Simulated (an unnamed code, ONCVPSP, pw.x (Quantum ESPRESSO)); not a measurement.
**From atom to crystal: ONCV potential for niobium (Nb)**

ONCVPSP 4.0.1 input, shortened (lines: element, Z, core and valence counts, functional; n l f; lmax; l rc ep ncon nbas qcut; lloc lpopt rc5 dvloc0; l nproj debl; icmod fcfact rcfact), PBE, scalar-relativistic:

```
  Nb 41.00    6    4        4      upf
    1    0    2.00
    2    0    2.00
    2    1    6.00
    3    0    2.00
    3    1    6.00
    3    2   10.00
    4    0    2.00
    4    1    6.00
    4    2    4.00
    5    0    1.00
    2
    0    2.10    0.00    4    7    5.40
    1    1.75    0.00    5   10    6.40
    2    1.75    0.00    3    7    6.00
    4    5    1.45    0.00
    0    2    2.70
    1    2    2.70
    2    2    0.30
    2    0.30    0.70
```

Crystal test: diamond Nb in pw.x 7.5, no spin, 8³ k-points, Fermi–Dirac smearing 0.01 Ry, cutoffs 50/200 Ry. The reference is all-electron LAPW (unnamed code) with the same functional, mesh and smearing; V0 and B0 come from Birch–Murnaghan fits to the pressures at five volumes. Errors are pseudo minus all-electron; Δ is the rms difference of the E(V) curves that follow from these fits, minima aligned, over ±6 % about the mean V0. Mesh and smearing are coarse, so the numbers serve the comparison and aren't converged zero-temperature values; the lattice is a test structure that the element need not adopt.

```
V (Å³/atom)  P all-electron (GPa)  P pseudo (GPa)
     24.643                  3.74            1.80
     25.291                  1.78           -0.09
     25.940                  0.06           -1.77
     26.588                 -1.47           -3.24
     27.237                 -2.80           -4.53
```

All-electron: a0 = 5.922 Å (V0 = 25.96 Å³/atom), B0 = 64.5 GPa.

Pseudopotential: mean pressure error (GPa): -1.83; a0 (Å): 5.868; a0 error (%): -0.91; B0 error (%): +8.2; Δ (meV/atom): 10.3. This is a poor potential for the solid. Atomic configuration tests: 2 of 4 tests not solved or not reliable.

**Question.** At the middle volume, how do free energy and pressure move when the wave cutoff is lowered (ecutrho kept at four times it)?

**Answer.**

```csv
cutoff (Ry),shift of F (meV/atom),shift of P (GPa)
22,+955.0,-17.03
30,+155.3,-4.66
40,+9.8,-0.29
```

The run at the middle volume (29 k-points, 8 iterations) took about 9.1 s on one core of a shared host (Intel(R) Xeon(R) 6975P-C, 64 threads, 496 GiB, load 15).
